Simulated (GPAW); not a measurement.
# CuS (P-6m2) in GPAW: a series of runs, part 4 of 5

GPAW 26.7.0. The steps go on from the part before.

## (6) Single point from a typed occupation, LDA+U, collinear spin, ferromagnetic start

run.py reads:

```python
import numpy as np
from ase import Atoms
from ase.units import Ha
from gpaw import PW
from gpaw.dft import DFT
from gpaw.hubbard import aoom

atoms = Atoms(['Cu', 'S'],
              cell=[[3.4355487211, 0.0, 0.0],
                    [-1.7177743606, 2.9752724684, 0.0],
                    [0.0, 0.0, 3.35292534]],
              scaled_positions=[[0.0, 0.0, 0.0],
                                [0.6666666667, 0.3333333333, 0.5]],
              pbc=True)
atoms.set_initial_magnetic_moments([1.0, 0.0])

def hold(setup, l, U, n_smm):
    """Build the Hubbard potential of this atom from a typed occupation matrix."""
    free = setup.hubbard_u.calculate

    def calculate(setup, D_sii):
        energy, dH_sii = free(setup, D_sii)
        m = 2 * l + 1
        first = np.cumsum([0] + [2 * x + 1 for x in setup.l_j])
        blocks = [slice(first[j], first[j] + m) for j, x in enumerate(setup.l_j) if x == l]
        for s, n_mm in enumerate(n_smm):
            _, V_ii = aoom(D_sii[s], l, setup.l_j, setup.n_j, setup.N0_q)
            for i1 in blocks:
                for i2 in blocks:
                    V_ii[i1, i2] *= U / Ha / 2 * (np.eye(m) - 2 * np.array(n_mm))
            dH_sii[s] = V_ii
        return energy, dH_sii

    setup.hubbard_u.calculate = calculate
    return free

# occupation matrices [spin][m][m'] in real spherical harmonics, m = -l ... l
start = {
    0: [[[1.0, 0.0, 0.0, 0.0, 0.0],
         [0.0, 1.0, 0.0, 0.0, 0.0],
         [0.0, 0.0, 1.0, 0.0, 0.0],
         [0.0, 0.0, 0.0, 1.0, 0.0],
         [0.0, 0.0, 0.0, 0.0, 1.0]],
        [[0.9879, 0.0893, 0.033, 0.0372, -0.039],
         [0.0893, 0.3417, -0.2433, -0.2743, 0.2873],
         [0.033, -0.2433, 0.9101, -0.1014, 0.1062],
         [0.0372, -0.2743, -0.1014, 0.8857, 0.1197],
         [-0.039, 0.2873, 0.1062, 0.1197, 0.8746]]],
}

dft = DFT(atoms,
          mode=PW(600),
          xc='LDA',
          kpts={'size': (6, 6, 6), 'gamma': True},
          occupations={'name': 'methfessel-paxton', 'order': 0, 'width': 0.05},
          setups={0: ':d,7.0'},
          nbands=20,
          convergence={'density': 0.0001, 'energy': 1e-05},
          maxiter=120,
          symmetry={'point_group': False},
          converge=False,
          txt='gpaw.txt')
free = {a: hold(dft.setups[a], l, 7, start[a]) for a, l in {0: 2}.items()}
dft.converge(steps=13)
for a, calculate in free.items():
    dft.setups[a].hubbard_u.calculate = calculate
dft.converge()
print(f'Energy: {dft.calculate_energy():.6f} eV')
print('Forces (eV/A):')
print(dft.calculate_forces().round(4))
print('Stress (eV/A^3):', dft.calculate_stress().round(6))
print('Moments:', dft.magmoms()[1][:, 2].round(3))
dft.write_converged()
dft.write_gpw_file('gs.gpw')
for a, l in {0: 2}.items():
    setup = dft.setups[a]
    for s, D_ii in enumerate(dft.density.D_asii[a]):
        n_mm = aoom(D_ii, l, setup.l_j, setup.n_j, setup.N0_q)[0]
        print(f'atom {a} spin {s} trace {n_mm.trace():.4f} eigenvalues', *np.linalg.eigvalsh(n_mm).round(3))
        np.savetxt(f'occupation-{a}-{s}.dat', n_mm, fmt='%8.4f')
```

Potentials or basis: the program's PAW data sets (release 1.2.1) made for this functional, pw.

On the command line:

```console
$ OMP_NUM_THREADS=1 python run.py
```

gpaw.txt:

```text
Diagonalizing LCAO Hamiltonian
Converting LCAO to pw mode

            S

       Cu

Atoms  # Å, Bohr magnetons
|   | symbol |        x |        y |        z |    initial magnetic moments |
|---|--------|----------|----------|----------|-----------------------------|
| 0 |     Cu | 0.000000 | 0.000000 | 0.000000 | ( 0.0000,  0.0000,  1.0000) |
| 1 |      S | 1.717774 | 0.991757 | 1.676463 | ( 0.0000,  0.0000,  0.0000) |

Unit cell  # Å
| periodic |         x |        y |        z |  lengths |     angles |
|----------|-----------|----------|----------|----------|------------|
|      yes |  3.435549 | 0.000000 | 0.000000 | 3.435549 |  90.000000 |
|      yes | -1.717774 | 2.975272 | 0.000000 | 3.435549 |  90.000000 |
|      yes |  0.000000 | 0.000000 | 3.352925 | 3.352925 | 120.000000 |

Number of symmetries: 1
Symmetry operations  # r_c * U_cc + t_c -> r_c
|   | kind |            matrix            |
|---|------|------------------------------|
| 0 |  E   |  1, 0, 0,  0, 1, 0,  0, 0, 1 |

BZ-sampling:
  Number of BZ points: 216
  Number of IBZ points: 112

  Monkhorst-Pack size: [6, 6, 6]
  Monkhorst-Pack shift: [0.08333333333333333, 0.08333333333333333, 0.08333333333333333]

K-points  # in reciprocal-cell coordinates
|     |                                coordinates |     weight |
|-----|--------------------------------------------|------------|
|   0 | (  0.00000000,   0.00000000,   0.00000000) | 0.00462963 |
|   1 | (  0.00000000,   0.00000000,   0.16666667) | 0.00925926 |
|   2 | (  0.00000000,   0.00000000,   0.33333333) | 0.00925926 |
|   3 | (  0.00000000,   0.00000000,   0.50000000) | 0.00462963 |
|   4 | (  0.00000000,   0.16666667,  -0.33333333) | 0.00925926 |
|   5 | (  0.00000000,   0.16666667,  -0.16666667) | 0.00925926 |
|   6 | (  0.00000000,   0.16666667,   0.00000000) | 0.00925926 |
|   7 | (  0.00000000,   0.16666667,   0.16666667) | 0.00925926 |
|   8 | (  0.00000000,   0.16666667,   0.33333333) | 0.00925926 |
|   9 | (  0.00000000,   0.16666667,   0.50000000) | 0.00925926 |
| ... |                                            |            |
| 111 | (  0.50000000,   0.50000000,   0.50000000) | 0.00462963 |

Plane wave coefficients: 1158
Cutoff: 600.0 eV

Spin-components: 2 (collinear spins)
Bands:           20
Projectors:      11
Spin-degeneracy: 1
Datatype:        complex128

Parallelization:
  kpt:    1
  domain: 1
  band:   1

Density:
  Valence electrons: 17.0
  Components: 2
  Grid points: [20 20 20]
  Charge: 0.0  # |e|

Potential:
  Grid points: [20 20 20]

species:
  Cu:
    name:    Copper
    Z:       29.0
    valence: 11
    core:    18
    charge:  0.0  # [|e|]
    Hubbard: {U: 7.0,  # eV
              l: 2,
              scale: True}
    compensation charges:
      type: gauss
      rc: 0.33  # [Å]
      lmax: 2
    cutoffs:
      filter: 2.06  # [Å]
      core: 2.43  # [Å]
    projectors
    | kind |    occ | energy [eV] | rcut [Å] |
    |------|--------|-------------|----------|
    |   4s |  1.000 |      -4.857 |    1.164 |
    |   4p |  0.000 |      -0.783 |    1.164 |
    |   3d | 10.000 |      -5.324 |    1.058 |
    |    s |        |      22.354 |    1.164 |
    |    p |        |      26.429 |    1.164 |
    |    d |        |      21.887 |    1.058 |

    Using partial waves for Cu as LCAO basis

  S:
    name:    Sulfur
    Z:       16.0
    valence: 6
    core:    10
    charge:  0.0  # [|e|]
    compensation charges:
      type: gauss
      rc: 0.24  # [Å]
      lmax: 2
    cutoffs:
      filter: 1.77  # [Å]
      core: 1.66  # [Å]
    projectors
    | kind |    occ | energy [eV] | rcut [Å] |
    |------|--------|-------------|----------|
    |   3s |  2.000 |     -17.278 |    0.974 |
    |   3p |  4.000 |      -7.106 |    0.979 |
    |    s |        |       9.933 |    0.974 |
    |    p |        |      20.105 |    0.979 |
    |    d |        |       0.000 |    0.900 |

    Using partial waves for S as LCAO basis

Reference energy: -55775.680991  # eV

eigensolver:
  PPCG
  Converge bands: occupied
  niter=2

density mixing:
  MSR1-Mixer
  Pratt-step length: 0.05
  Maximum mixing coefficient: 0.75
  Old densities: 10
  SVD Regularization: 0.005
  Good broyden scale: 1.0
  Trust region scale: 1.0
  Backstep threshold: 4.0
  History deletion threshold: 6.0
  Fourier metric: weight=20.0, sigma=0.015

occupation numbers:
  Methfessel-Paxton:
    width: 0.0500  # eV
    order: 0

poisson solver:
  ecut: 4800.0  # eV

xc functional:
  name: None

convergence criteria:
- Maximum integral of absolute [dens]ity change: 0.0001 electrons / valence electron
- Maximum [total energy] change in last 3 cyles: 1e-05 eV / valence electron
- Maximum integral of absolute [eigenst]ate change: 4e-08 eV^2 / valence electron
maximum number of iterations: 120

SCF iterations
|iter     | |      energy | eigst |  dens |  magmom |
|---------|-|-------------|-------|-------|---------|
|iter:   1| |   -8.340436 | -0.39 |       |  +0.9892|
|iter:   2| |  -12.544415 | -1.92 | -1.12 |  +0.9517|
|iter:   3| |  -46.696603 | +0.37 | -0.71 |  -0.7526|
|iter:   4| |   -9.821874 | -0.19 | -0.26 |  +0.7370|
|iter:   5| |  -10.787292 | -1.74 | -0.96 |  +0.8083|
|iter:   6| |  -10.304539 | -2.70 | -0.83 |  +0.7802|
|iter:   7| |  -10.367152 | -4.69 | -0.88 |  +0.7685|
|iter:   8| |   -9.717288 | -2.44 | -0.88 |  +0.7791|
|iter:   9| |   -7.855887 | -1.86 | -0.96 |  +1.1916|
|iter:  10| |   -8.695876 | -1.28 | -1.30 |  +1.3924|
|iter:  11| |   -8.319257 | -1.03 | -0.75 |  +1.0512|
|iter:  12| |   -7.509130 | -1.75 | -1.10 |  +1.1206|
convergence criteria:
- Maximum integral of absolute [dens]ity change: 0.0001 electrons / valence electron
- Maximum [total energy] change in last 3 cyles: 1e-05 eV / valence electron
- Maximum integral of absolute [eigenst]ate change: 4e-08 eV^2 / valence electron
maximum number of iterations: 120

SCF iterations
|iter     | |      energy | eigst |  dens |  magmom |
|---------|-|-------------|-------|-------|---------|
|iter:   1| |   -7.575115 | -6.36 |       |  +0.9702|
|iter:   2| |   -8.030094 | -3.42 | -1.84 |  +0.9717|
|iter:   3| |   -8.014356 | -4.66 | -1.04 |  +0.9698|
|iter:   4| |   -8.012548 | -6.30 | -1.05 |  +0.9696|
|iter:   5| |   -8.012585 | -7.77c| -1.05 |  +0.9696|
|iter:   6| |   -8.012558c| -7.96c| -1.05 |  +0.9696|
|iter:   7| |   -8.012542c| -8.79c| -1.05 |  +0.9696|
|iter:   8| |   -7.948512 | -3.46 | -1.05 |  +0.9639|
|iter:   9| |   -7.884476 | -3.13 | -1.09 |  +0.9497|
|iter:  10| |   -7.838469 | -2.79 | -1.16 |  +0.9259|
|iter:  11| |   -7.902092 | -2.70 | -1.29 |  +0.9473|
|iter:  12| |   -8.050598 | -2.63 | -1.14 |  +0.9626|
|iter:  13| |   -8.036636 | -2.89 | -1.04 |  +0.8875|
|iter:  14| |   -8.024416 | -2.17 | -1.11 |  +0.7354|
|iter:  15| |   -8.069116 | -2.32 | -1.28 |  +0.8551|
|iter:  16| |   -8.133103 | -2.45 | -1.12 |  +0.7741|
|iter:  17| |   -8.297634 | -1.35 | -1.21 |  +0.4601|
|iter:  18| |   -8.376482 | -2.83 | -1.47 |  +0.3417|
|iter:  19| |   -8.438532 | -2.25 | -1.41 |  +0.3921|
|iter:  20| |   -8.438108 | -2.10 | -1.56 |  +0.2406|
|iter:  21| |   -8.436672 | -3.83 | -2.28 |  +0.1648|
|iter:  22| |   -8.438542 | -3.47 | -2.30 |  +0.1574|
|iter:  23| |   -8.438164 | -4.35 | -2.45 |  +0.1374|
|iter:  24| |   -8.438202 | -5.61 | -3.16 |  +0.1236|
|iter:  25| |   -8.438225c| -6.31 | -3.23 |  +0.1120|
|iter:  26| |   -8.438228c| -6.46 | -3.55 |  +0.1003|
|iter:  27| |   -8.438225c| -7.83c| -4.13c|  +0.1002|
SCF steps: 27
Energy contributions relative to reference atoms: (reference = -55775.680991)

Energy contributions:
  Kinetic:          16.656264
  Coulomb:         -16.182744
  Zero:              0.020226
  External:          0.000000
  Xc:               -8.930612
  Entropy:          -0.002718
  Spinorbit:         0.000000
  ----------------------------
  Free energy:      -8.439584
  Extrapolated:     -8.438225

Forces  # eV/Ang
|        x |        y |        z |
|----------|----------|----------|
| -0.00006 |  0.00007 |  0.00005 |  # Cu   0
| -0.00002 | -0.00008 | -0.00017 |  # S    1

Stress tensor  # eV/Ang^3
|         x |         y |         z |
|-----------|-----------|-----------|
|  0.077282 | -0.000004 | -0.000000 |
| -0.000004 |  0.077274 |  0.000000 |
| -0.000000 |  0.000000 |  0.114487 |

Total magnetic moment: (0.000000, 0.000000, 0.100206)

Local magnetic moments
|        x |        y |        z |
|----------|----------|----------|
| 0.000000 | 0.000000 | 0.031174 |  # Cu   0
| 0.000000 | 0.000000 | 0.041814 |  # S    1

Fermi level: 4.601
Eigenvalues  # (at kpt = [0.000, 0.000, 0.000])
| band index |      eig [eV] | occ [0-1] |      eig [eV] | occ [0-1] |
|------------|---------------|-----------|---------------|-----------|
|          0 |        -8.813 |     1.000 |        -8.758 |     1.000 |
|          1 |         0.900 |     1.000 |         0.922 |     1.000 |
|          2 |         0.958 |     1.000 |         0.989 |     1.000 |
|          3 |         0.958 |     1.000 |         0.989 |     1.000 |
|          4 |         1.550 |     1.000 |         1.712 |     1.000 |
|          5 |         1.551 |     1.000 |         1.714 |     1.000 |
|          6 |         3.422 |     1.000 |         3.471 |     1.000 |
|          7 |         4.910 |     0.000 |         4.972 |     0.000 |
|          8 |         4.910 |     0.000 |         4.972 |     0.000 |
|          9 |         6.903 |     0.000 |         6.926 |     0.000 |
|         10 |        12.042 |     0.000 |        12.073 |     0.000 |
|         11 |        13.126 |     0.000 |        13.159 |     0.000 |
|         12 |        13.126 |     0.000 |        13.159 |     0.000 |
|         13 |        18.239 |     0.000 |        18.256 |     0.000 |
|         14 |        19.215 |     0.000 |        19.238 |     0.000 |
|        ... |               |           |               |           |
|         19 |        25.949 |     0.000 |        25.975 |     0.000 |

No gap
No difference between direct/indirect transitions
Writing to gs.gpw (mode='')

  __  _  _
 | _ |_)|_||  |
 |__||  | ||/\| - 26.7.0

Input parameters:
  mode=PW(ecut=600.0),
  convergence={'density': 0.0001, 'energy': 1e-05},
  kpts=MonkhorstPack(size=(6, 6, 6), gamma=True),
  maxiter=120,
  nbands=20,
  occupations=Occupations(name='methfessel-paxton', order=0, width=0.05),
  setups={0: ':d,7.0'},
  symmetry=Symmetry(point_group=False),
  xc=XC(name='LDA')
# Writing to gs.gpw (mode='')
```

Wall time 4.6 min (1 thread of Intel Xeon at 2.70GHz, shared host); peak memory 0.25 GiB.

Results:

| Item | Value |
| --- | --- |
| Free energy | -8.4396 eV |
| Pressure | -14.4 GPa |
| Band gap on the k mesh | none (metal or under the smearing width) |
| Net moment | 0.10 μB per cell |
| Site moments | Cu +0.03; S +0.04 μB |

Levels at points of the mesh, in eV from the Fermi level:
Spin up:
```csv
k point,band 6,band 7,band 8,band 9,band 10,band 11,band 12,band 13
"(0.00, 0.00, 0.00)",-3.05,-1.18,0.31,0.31,2.30,7.44,8.53,8.53
"(0.00, 0.00, 0.50)",-3.33,-2.92,0.66,0.66,6.65,7.46,10.67,10.67
"(0.00, 0.50, 0.00)",-3.10,-2.72,-1.30,0.63,4.18,7.41,8.69,8.87
"(0.00, 0.50, 0.50)",-3.00,-2.42,-2.17,0.49,1.51,6.48,7.48,9.20
"(0.50, 0.00, 0.00)",-3.10,-2.72,-1.30,0.63,4.18,7.41,8.69,8.87
"(0.50, 0.00, 0.50)",-3.00,-2.42,-2.18,0.49,1.51,6.48,7.48,9.20
"(0.50, 0.50, 0.00)",-3.10,-2.72,-1.30,0.63,4.18,7.41,8.69,8.87
"(0.50, 0.50, 0.50)",-3.00,-2.42,-2.18,0.49,1.51,6.48,7.48,9.20
```
Spin down:
```csv
k point,band 4,band 5,band 6,band 7,band 8,band 9,band 10,band 11,band 12,band 13
"(0.00, 0.00, 0.00)",-3.61,-2.89,-2.89,-1.13,0.37,0.37,2.33,7.47,8.56,8.56
"(0.00, 0.00, 0.50)",-3.32,-3.30,-3.30,-2.90,0.74,0.74,6.67,7.49,10.70,10.70
"(0.00, 0.50, 0.00)",-3.54,-3.06,-2.95,-2.69,-1.24,0.71,4.20,7.44,8.72,8.90
"(0.00, 0.50, 0.50)",-3.76,-2.98,-2.97,-2.39,-2.04,0.59,1.52,6.52,7.50,9.22
"(0.50, 0.00, 0.00)",-3.54,-3.06,-2.95,-2.69,-1.24,0.71,4.20,7.44,8.72,8.90
"(0.50, 0.00, 0.50)",-3.76,-2.98,-2.97,-2.39,-2.04,0.59,1.52,6.52,7.50,9.22
"(0.50, 0.50, 0.00)",-3.54,-3.06,-2.95,-2.69,-1.24,0.71,4.20,7.44,8.72,8.90
"(0.50, 0.50, 0.50)",-3.76,-2.98,-2.97,-2.39,-2.04,0.59,1.52,6.52,7.50,9.22
```

Eigenvalues of the final occupation matrices:
```csv
site,spin,trace,eigenvalues
atom 1 ,1,5.02,0.99 0.99 1.01 1.01 1.02
atom 1 ,2,4.99,0.98 0.98 1.01 1.01 1.02
```

Caveat: with these Cu and Au data sets, volumes or pressures lay over 1.5 % or 2 GPa off other programs in two to four cells of ten; the occupation matrix was held by a function in the script for the first cycles and then freed; the end state hangs on it. The state reached can hang on the start; a lower one may exist.

(Continued in part 5 of 5.)
